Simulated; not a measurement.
**Charge transition levels of Na started on a Cd site in zincblende CdTe**

Supercell of 64 atoms (a = 12.979 Å, b = 12.979 Å, c = 12.979 Å, α = 90.00°, β = 90.00°, γ = 90.00°), the single k point (¼, ¼, ¼) without its symmetry partners, the program with PAW and plane waves, without spin–orbit coupling. Each charge state was relaxed with PBEsol; other functionals are single points on PBEsol atoms; where several starts ran, each row takes the lowest. The valence top and gap of the host come from its small cell on a dense mesh, with the band extrema sought between the mesh points, lined up by the mean potential. Energies hold the monopole and alignment terms (assumed dielectric constant 10.2) and put the Fermi level at the host's valence top.

Measured values that the calculation tries to reproduce:

- CdTe: 60 meV; Na acceptor level above the valence band maximum, from Hall effect; Literature value quoted for comparison; thermal activation energy from Hall data of Na-doped CdTe, may depend on doping level (Infrared Absorption and its Sources of CdZnTe at Cryogenic Temperature, 2021)
- CdTe: 58.7 meV; Na acceptor level above the valence band maximum, from photoluminescence; Literature value quoted for comparison; acceptor energy derived from photoluminescence lines of Na-doped CdTe (Infrared Absorption and its Sources of CdZnTe at Cryogenic Temperature, 2021)

PBEsol (host gap 0.65 eV):

| charge | energy less that of q = +1 (eV) | moment (μB) | nearest atoms to the placed atom or the middle of the vacant sites (Å) |
| --- | --- | --- | --- |
| +1* | 0.000 | 1.5 | Te 2.94, Te 2.94, Te 2.94, Te 2.94 |
| 0* | -0.194 | 0.1 | Te 2.93, Te 2.93, Te 2.93, Te 2.93 |
| −1 | -0.151 | 0 (no spin) | Te 2.92, Te 2.92, Te 2.92, Te 2.93 |
| −2* | 1.791 | 0.0 | Te 2.92, Te 2.92, Te 2.92, Te 2.93 |

**Question.** Where do the PBEsol transition levels lie? A level (q/q′) is [E(q′) − E(q)]/(q − q′).

**Answer.** Among the charges computed, from the valence top: (+1/0) at -0.19 eV (with a starred state), below the gap; (0/−1) at 0.04 eV (with a starred state); (−1/−2) at 1.94 eV (with a starred state), above the gap.

r²SCAN (host gap 1.27 eV):

```csv
charge,energy less that of q = 0 (eV),moment (μB),nearest atoms to the placed atom or the middle of the vacant sites (Å)
0*,0.000,0.9,"Te 2.93, Te 2.93, Te 2.93, Te 2.93"
−1,0.052,0 (no spin),"Te 2.92, Te 2.92, Te 2.92, Te 2.92"
−2*,2.505,0.7,"Te 2.92, Te 2.92, Te 2.92, Te 2.93"
```

**Question.** Where do the r²SCAN transition levels lie? A level (q/q′) is [E(q′) − E(q)]/(q − q′).

**Answer.** Among the charges computed, from the valence top: (0/−1) at 0.05 eV (with a starred state); (−1/−2) at 2.45 eV (with a starred state), above the gap.

* the charge sits partly or wholly in a band of the host, so this cell can't place a level with this state, and a match or miss with it says little.

A level within a few tenths of an eV of an edge may be shallow, or near the edge only because that functional's gap is too small. A cell of this size at one k point can't place a shallow carrier.

Spin–orbit coupling would shift the host's band edges by tenths of an eV or more.

By PBEsol the host's top filled band at this k point lies 0.14 eV below the valence top and its lowest empty band 0.90 eV above the conduction edge. By r²SCAN the host's top filled band at this k point lies 0.14 eV below the valence top and its lowest empty band 0.80 eV above the conduction edge. A charge in those bands shifts the levels by as much, and the point-charge term doesn't apply to it.

A level outside the gap means that one of its two charge states isn't stable for a Fermi level in the gap, in this cell.

Against the measurements:

```tsv
level of theory	level	counted	calculated (eV)	measured (eV)	miss (eV)	wall time of one state, shared host
PBEsol	(0/−1)	above the valence top	0.04 (with a marked state)	0.060	-0.02	8.9 s on NVIDIA GB200 (relaxation)
PBEsol	(0/−1)	above the valence top	0.04 (with a marked state)	0.059	-0.02	8.9 s on NVIDIA GB200 (relaxation)
r²SCAN	(0/−1)	above the valence top	0.05 (with a marked state)	0.060	-0.01	13 s on NVIDIA GB200
r²SCAN	(0/−1)	above the valence top	0.05 (with a marked state)	0.059	-0.01	13 s on NVIDIA GB200
```

Temperature, zero-point motion and, unless named, spin–orbit coupling are missing from the calculation, and the cell is finite; a miss isn't the functional's alone. A depth counted from an edge carries the error of the functional's gap, so a match can rest on a cancellation.

The calculation is compatible with sodium on the cadmium site being a single, shallow acceptor, as is well known for CdTe, but the closeness to the measured depths doesn't confirm the binding energy. Sodium brings one valence electron where cadmium brings two, so the Te 5p bonding states are one electron short, and the negative charge state fills them. Because the Na 3s state lies high and sodium has no shallow filled d shell to push Te p states upward, as copper does, little drives a deep, localised level. The hole should instead be held mainly by the screened Coulomb attraction of the negatively charged site, in an extended orbital derived from the valence band.

In the negative state the nearest tellurium atoms lie at 2.92 to 2.93 Å, somewhat beyond the host Cd–Te bond length. This suggests a modest outward relaxation around the larger, more ionic Na⁺. Whether sodium yields p-type material remains open, since compensation by interstitial sodium, a donor, wasn't examined.
